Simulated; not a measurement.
An input:

```yaml
crystal:
  lattice:
    - [0.0, 1.7149289899, 1.7149289899]
    - [1.7149289899, 0.0, 1.7149289899]
    - [1.7149289899, 1.7149289899, 0.0]
  atoms:
    - { symbol: Mn, position: [0.0, 0.0, 0.0] }
hamiltonian:
  xc: lda
  pseudopotentials:
    kind: paw
    paw:
      Mn: "pseudopotentials/Mn.paw"
basis:
  ecutwfc: 420
  fft_grid_basis: typed
kpoints:
  mp_grid: { grid: [18, 18, 18], shift: [0, 0, 0] }
magnetization:
  spin_polarized: false
scf:
  occupations: { method: fermi_dirac, width: 0.1 }
  lower_state_search: "off"
output:
  stress: true
```

Terminal output

```
Warning: the record states the generating functional pbe (its physics header spells it `PBE`), which answers neither for hamiltonian.xc's functional nor for the lda family's — results may be inconsistent (PPs are generated against a specific XC)
Engine: dft, aarch64-unknown-linux-gnu
Pseudopotentials: kind: paw
Pseudopotential: Mn, paw, valence charge 15, recommended cutoff 420 eV (normal) 
Functional definition: SPW92
  exchange = slater_x
  correlation = pw_c
Crystal: 1 atoms, lattice volume = 10.087 Å³
Basis set: ecut = 420 eV, 181 PW (Γ)
Bands: 12, of which v1, the nominal top of the filled ones, is band 8 counted from 1 (7 counted from 0)
Symmetry: 48 space group operations
Space group: Fm-3m (ITA 225), of the structure as read, at distance tolerance 2.2e-5 Å
k-points: 195 of 5832
Non-local potential: Mn, projectors of the file, l = 0: 3, l = 1: 2, l = 2: 3, l = 3: 1
PAW form: soft (Blöchl's): semilocal exchange-correlation on the pseudo side does not see the compensation charge
PAW frozen core: Mn, regenerated for the run's functional, and the local potential with it (the file was generated under x = pbe(κ = 0.804, μ = 0.2195149727645171), c = pbe(β = 0.06672455060314922))
PAW one-centre angular grid: Mn, 590 points (default); XC on 64 Gauss nodes
Initial density: superposition of atomic densities (neutral atoms: chi_scale 0, normalization atom), corrected by the library's trained network
Initial wavefunctions: pseudopotential atomic-orbital guess
Functional: x = slater, c = lda
SCF iter   1: F=—  HF=-3841.323754 eV  |F-HF|=—  |Δ(HF+E_count)|=         —  Δρ=2.08e-2  dr2=2.08e-2  ethr=1.77e-3  ⟨swp⟩=4.3  Hψ=11344  notcnv=0
SCF iter   2: F=—  HF=-3841.321327 eV  |F-HF|=—  |Δ(HF+E_count)|=   2.43e-3  Δρ=1.11e-2  dr2=8.26e-3  ethr=1.38e-4  ⟨swp⟩=2.9  Hψ=6105  notcnv=0
SCF iter   3: F=—  HF=-3841.318822 eV  |F-HF|=—  |Δ(HF+E_count)|=   2.51e-3  Δρ=3.47e-3  dr2=3.29e-4  ethr=5.51e-5  ⟨swp⟩=2.6  Hψ=4256  notcnv=0
SCF iter   4: F=—  HF=-3841.318798 eV  |F-HF|=—  |Δ(HF+E_count)|=   2.36e-5  Δρ=4.62e-4  dr2=8.78e-6  ethr=2.19e-6  ⟨swp⟩=1.0  Hψ=2341  notcnv=0
SCF iter   5: F=—  HF=-3841.318791 eV  |F-HF|=—  |Δ(HF+E_count)|=   6.57e-6  Δρ=2.62e-5  dr2=2.60e-8  ethr=5.85e-8  ⟨swp⟩=2.4  Hψ=3596  notcnv=0
SCF iter   6: F=-3841.318791 eV  HF=-3841.318791 eV  |F-HF|=1.41e-11  |Δ(HF+E_count)|=   5.46e-9  Δρ=1.81e-6  dr2=1.13e-10  ethr=1.73e-10  ⟨swp⟩=2.6  Hψ=8134  notcnv=0
SCF 1 converged in 6 iterations: F = -3841.318791 eV  dr2 = 1.13e-10
SCF converged after 6 iterations
Free energy (F): -3841.318791 eV
Harris-Foulkes:  -3841.318791 eV  (|F-HF|=1.41e-11)
Internal energy: -3841.272759 eV  (E = F + TS)
E sigma→0 (E₀):  -3841.295775 eV
Entropy (-TS):   -0.046033 eV (-46.033 meV/atom)
Fermi energy:    21.497193 eV
--- Per-component energies (eV) ---
  E_band       = -137.549951
  E_kinetic    = 311.017422
  E_local      = -1499.152572  (includes V_loc(G=0)·N_el)
  E_nonlocal   = 240.664117
  E_hartree    = 626.064828
  E_xc         = -116.182638
  E_vxc        = -149.581197  (∫ρ·V_xc dr)
  E_paw        = -1238.586448  (= ΣΔE_a)
  E_vpaw       = -292.627855  (= ΣTr[D̂ρ^β])
  E_aug_tail   = -0.000009  (compensation charges beyond the density's cutoff)
  E_ewald      = -2165.481411
  E_core_change = 0.383953  (= ΣΔE_core)
  E_smearing   = -0.046033  (= −TS)
  E_closure    = -0.000000  (closes the sum)
  Σ components = -3841.318791   (vs F -3841.318791, Δ=0.00e0)
--- Stress (GPa, compression-positive) ---
        0.067342      -0.000000       0.000000
       -0.000000       0.067342      -0.000000
        0.000000      -0.000000       0.067342
  P = ⅓ Tr σ = 0.0673 GPa (0.673 kbar)
```

Time and hardware: the run behind this took 0.82 s of wall time on 2 threads (processor not recorded). The program was a development build.
